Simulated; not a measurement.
InGaN2 as one 4-atom ordering (R3m) on the zincblende lattice (r2SCAN geometry), in the program:

```yaml
crystal:
  lattice:
    - [1.67714, 0.96830, 5.52353]
    - [-1.67714, 0.96830, 5.52353]
    - [0.00000, -1.93660, 5.52353]
  atoms:
    - { symbol: Ga, position: [0.99897, 0.99897, 0.99897] }
    - { symbol: In, position: [0.49947, 0.49947, 0.49947] }
    - { symbol: N, position: [0.36841, 0.36841, 0.36841] }
    - { symbol: N, position: [0.88315, 0.88315, 0.88315] }
```

G0W0@HSE06 with 295 empty bands, a screening cutoff of 180 eV and a 6×6×6 mesh (PAW, contour deformation) gives 1.457 eV over the mesh points, from an HSE06 gap of 1.250 eV; it sums over 313 bands with 313 plane waves in the screening and a wave cutoff of 420 eV. G0W0 here is at a finite number of bands, screening cutoff and k mesh, not at the basis limit. The calculation is spin-unpolarised, and the structure need not be a phase that has been made.

(1) Estimate the gap with starting point PBE0.

(2) Estimate the gap with starting point r2SCAN.

Results:

(1) 1.660 eV (+0.203 eV), from a Kohn-Sham gap of 1.889 eV.

(2) 0.968 eV (-0.489 eV), from a Kohn-Sham gap of 0.528 eV.

Spin-orbit coupling is left out, which matters wherever the heavy atoms make up the band edges.

The program warns that the k mesh is coarse for exact exchange in some of these runs, so their gaps aren't converged.

With a shallow d shell on the cation, G0W0 converges slowly in bands and cutoff, so these values are in doubt.

Timing: 3 timed runs behind this (inputs of 4 atoms) took 48 s to 1.9 min of wall time each, on one NVIDIA H100 GPU, with 2 threads of AMD EPYC 7R13 (Zen 3). The hosts were shared, and the program was a development build.
